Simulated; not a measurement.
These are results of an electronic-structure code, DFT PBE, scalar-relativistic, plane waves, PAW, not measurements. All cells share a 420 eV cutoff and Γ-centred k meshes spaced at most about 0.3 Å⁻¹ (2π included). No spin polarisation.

All energies are static (0 K, no zero-point motion).

Task: Order these relaxed structures of HfSn₃S₈ by energy, lowest first, with the energy over the lowest of them.
A.

```cif
data_structure
_symmetry_space_group_name_H-M 'P-3m1'
_symmetry_Int_Tables_number 164
_cell_length_a 3.6897
_cell_length_b 3.6897
_cell_length_c 27.2739
_cell_angle_alpha 90.000
_cell_angle_beta 90.000
_cell_angle_gamma 120.000
_cell_volume 321.56
loop_
_atom_site_label
_atom_site_type_symbol
_atom_site_symmetry_multiplicity
_atom_site_Wyckoff_symbol
_atom_site_fract_x
_atom_site_fract_y
_atom_site_fract_z
_atom_site_occupancy
Hf1 Hf 1 b 0.00000 0.00000 0.50000 1
Sn1 Sn 1 a 0.00000 0.00000 0.00000 1
Sn2 Sn 2 c 0.00000 0.00000 0.25159 1
S1 S 2 d 0.33333 0.66667 0.05436 1
S2 S 2 d 0.33333 0.66667 0.30595 1
S3 S 2 d 0.33333 0.66667 0.55240 1
S4 S 2 d 0.33333 0.66667 0.80276 1
```

B.

```cif
data_structure
_symmetry_space_group_name_H-M 'P-3m1'
_symmetry_Int_Tables_number 164
_cell_length_a 7.3978
_cell_length_b 7.3978
_cell_length_c 6.8167
_cell_angle_alpha 90.000
_cell_angle_beta 90.000
_cell_angle_gamma 120.000
_cell_volume 323.08
loop_
_atom_site_label
_atom_site_type_symbol
_atom_site_symmetry_multiplicity
_atom_site_Wyckoff_symbol
_atom_site_fract_x
_atom_site_fract_y
_atom_site_fract_z
_atom_site_occupancy
Hf1 Hf 1 a 0.00000 0.00000 0.00000 1
Sn1 Sn 3 e 0.50000 0.50000 0.00000 1
S1 S 6 i 0.66932 0.83466 0.21656 1
S2 S 2 d 0.66667 0.33333 0.21488 1
```

Result: A (0 meV/atom), B (47 meV/atom). Forms: A P-3m1; B P-3m1. Counting S atoms around Hf and Sn (those within 1.25 times the shortest such distance or 1.15 times the sum of covalent radii): A has Hf 6, Sn 6; B has Hf 6, Sn 6. Both come from invented guesses. Shaken at random and relaxed again, B came back.

No dispersion correction is applied, so the spacing and binding between layers, chains or molecules are poorly described (P-3m1 at 26.8 Å³/atom, P-3m1 at 26.9 Å³/atom), and this can change margins and order among such cells. These runs have no spin–orbit coupling, which can matter for Hf. Cells without such a test can be saddle points. Some structure types and database cells were kept out of the candidates from the start, so a known form may be missing.
